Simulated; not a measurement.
Ga₃Bi₂P as one 6-atom ordering (Imm2) on the zincblende lattice, relaxed with r2SCAN. It is orthorhombic, Imm2 (No. 44); a = 4.272 Å, b = 12.814 Å, c = 6.036 Å in the conventional setting, 27.53 Å³ an atom. P is surrounded by 4 Ga at 2.36–2.48 Å; Ga is surrounded by 2 P at 2.48 Å and 2 Bi at 2.74 Å; Bi is surrounded by 4 Ga at 2.71–2.75 Å; Ga is surrounded by 1 P at 2.36 Å and 3 Bi at 2.71–2.75 Å.

```cif
data_structure
_symmetry_space_group_name_H-M 'Imm2'
_symmetry_Int_Tables_number 44
_cell_length_a 4.2720
_cell_length_b 12.8145
_cell_length_c 6.0357
_cell_angle_alpha 90.000
_cell_angle_beta 90.000
_cell_angle_gamma 90.000
_cell_volume 330.42
loop_
_atom_site_label
_atom_site_type_symbol
_atom_site_symmetry_multiplicity
_atom_site_Wyckoff_symbol
_atom_site_fract_x
_atom_site_fract_y
_atom_site_fract_z
_atom_site_occupancy
P1 P 2 a 0.00000 0.00000 0.00259 1
Ga1 Ga 2 b 0.50000 0.00000 0.21056 1
Bi1 Bi 4 d 0.00000 0.33465 0.99781 1
Ga2 Ga 4 d 0.50000 0.35127 0.27062 1
```

3 runs of the program on this cell differ in the functional (and in the settings that go with it). Levels are in eV from each run's valence top; v1 is the last filled band, c1 the first empty one.

Run A, mean stress +0.2 GPa (compression positive):
```
point     v5     v3     v1    c1    c2    c3
    Γ  -3.40  -0.59  -0.45  0.02  1.33  2.47
    X  -3.00  -2.29  -0.14  0.76  1.22  2.27
   F₀  -3.46  -2.72  -1.62  1.21  1.58  1.91
```

Run B, mean stress +2.0 GPa (compression positive):
```
point     v5     v3     v1    c1    c2    c3
    Γ  -3.06  -1.15  -0.41  0.01  0.79  1.91
    X  -2.78  -2.17  -0.14  0.25  0.76  1.67
   F₀  -3.16  -2.52  -1.51  0.76  1.09  1.37
```

Run C, mean stress 0.0 GPa (compression positive):
```
point     v5     v3     v1    c1    c2    c3
    Γ  -3.23  -0.84  -0.43  0.02  0.98  2.18
    X  -2.90  -2.24  -0.15  0.43  0.97  1.95
   F₀  -3.30  -2.63  -1.59  0.95  1.31  1.60
```

**Question.** Match the runs to PBE, r2SCAN, HSE06.

**Answer.** A is HSE06, B is PBE, C is r2SCAN. In order of the gap: PBE none (overlap 0.23), r2SCAN none (overlap 0.02), HSE06 0.02 eV.

Note: simulated data, non-magnetic, for a generated structure that need not be the stable one.

Spin-orbit coupling is left out; in compounds of Pb, Bi, Tl or Hg it can lower a gap by up to about 1 eV, split its edges or invert the bands.

The program warns that its thresholds are loose for a hybrid's stress.

Where bands overlap, v1 and c1 are numbered by the electron count and aren't everywhere filled or empty.

Where bands overlap the cell is a metal at that level, and these k meshes limit energies, forces and stress. Overlaps of a few tenths of an eV in semilocal functionals can be an artefact that a hybrid or GW lifts.

Wall time of the runs with 6 atoms in the input: PBE band structure, 37 s on 2 threads; r2SCAN single point, 51 s on 2 threads; HSE06 single point, 69 s on one NVIDIA H100 GPU, with 2 threads; r2SCAN relaxation, 1.9 min on 2 threads; PBE relaxation, 2.9 min on 2 threads. They ran on 2 threads of AMD EPYC 7R13 (Zen 3), plus one NVIDIA H100 GPU for one of the runs. Launch command of the longest: `dft run input.yaml --threads 2 --pin off --max-ram 18432MiB --backend cpu --events-out ev --progress --plain --runs-dir out`. The times give a sense of scale, and aren't a controlled comparison. The hosts were shared, and the program was a development build.
